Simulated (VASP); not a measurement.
Crystal: TaBr5.

```xyz
6
Lattice="5.1353 0.0000 0.0000 0.0000 5.1353 0.0000 0.0000 0.0000 7.1026" Properties=species:S:1:pos:R:3 pbc="T T T"
Ta    0.0000    0.0000    3.5513
Br    0.0000    2.5676    0.0000
Br    2.5676    0.0000    0.0000
Br    0.0000    0.0000    5.9257
Br    0.0000    0.0000    1.1769
Br    2.5676    2.5676    0.0000
```

The cell was built by a generator and needn't be a form met in nature.

| Property | Result |
| --- | --- |
| Program | VASP 6.6.1 |
| Task | relaxation of cell and atoms |
| Functional | PBE |
| Potentials or basis | VASP PAW PBE potentials, release 64 (Ta_pv, Br) |
| Cutoff | 520 eV |
| k mesh | 3 × 3 × 2 |
| Occupations | gaussian, width 0.15 eV |
| Spin | no spin polarisation |

At the start: pressure 19.4 GPa; volume 31.22 Å³/atom.

Task: How do energy, volume and symmetry change on relaxing?

Result: Over 23 steps the energy falls by 1069.1 meV/atom and the volume is 52.52 Å³/atom (+68.2 %); space group P4/mmm (No. 123, to 0.05 Å).

Step by step:
```
step  energy change (eV)  largest force (eV/Å)  pressure (GPa)  volume (Å³)
   1              0.0000                8.6961           19.38       187.30
   2             -6.1751                0.0525           -0.09       309.43
   3             -6.1479                0.2607            0.33       293.84
   4             -6.1751                0.0711           -0.02       306.58
   5             -6.1952                0.6268           -0.38       305.89
   6             -6.1952                0.7338           -0.46       305.72
   7             -6.2071                0.7183           -0.43       304.24
   8             -6.2374                0.6961           -0.22       299.75
   9             -6.2685                0.6029            0.27       290.63
  10             -6.2876                0.2267            0.47       291.88
  11             -6.2924                0.0712            0.65       292.88
  12             -6.3075                0.0323            0.50       296.41
  13             -6.3350                0.0972            0.02       307.16
  14             -6.3228                0.3526           -0.67       329.38
  15             -6.3402                0.1865           -0.28       315.31
  16             -6.3402                0.1702           -0.28       313.99
  17             -6.3388                0.1272           -0.14       310.56
  18             -6.3398                0.1377           -0.12       312.33
  19             -6.3401                0.1526           -0.13       313.40
  20             -6.3461                0.1581           -0.18       313.55
  21             -6.3627                0.1676           -0.16       313.94
  22             -6.3891                0.1497           -0.12       314.55
  23             -6.4143                0.0311            0.10       315.11
```

Final structure:
```cif
data_structure
_symmetry_space_group_name_H-M 'P 1'
_symmetry_Int_Tables_number 1
_cell_length_a 5.6174
_cell_length_b 5.6174
_cell_length_c 9.9860
_cell_angle_alpha 90.000
_cell_angle_beta 90.000
_cell_angle_gamma 90.000
_cell_volume 315.11
loop_
_atom_site_label
_atom_site_type_symbol
_atom_site_fract_x
_atom_site_fract_y
_atom_site_fract_z
_atom_site_occupancy
Ta1 Ta 0.00000 0.00000 0.50000 1
Br1 Br 0.00000 0.50000 0.00000 1
Br2 Br 0.50000 0.00000 0.00000 1
Br3 Br 0.00000 0.00000 0.73668 1
Br4 Br 0.00000 0.00000 0.26332 1
Br5 Br 0.50000 0.50000 0.00000 1
```

Caveat: the k mesh is coarse (spacing up to 0.44 Å⁻¹), so the values aren't converged; the volume moved by over 15 % at a fixed basis, so the end points are rough.

Timing: the PBE cell relaxation behind this (6 atoms in its input) needed 3.2 min on one MPI rank of Intel Xeon 6975P-C (Granite Rapids). The command was `mpirun -np 1 vasp_std > vasp.out`. The host was shared with other jobs.
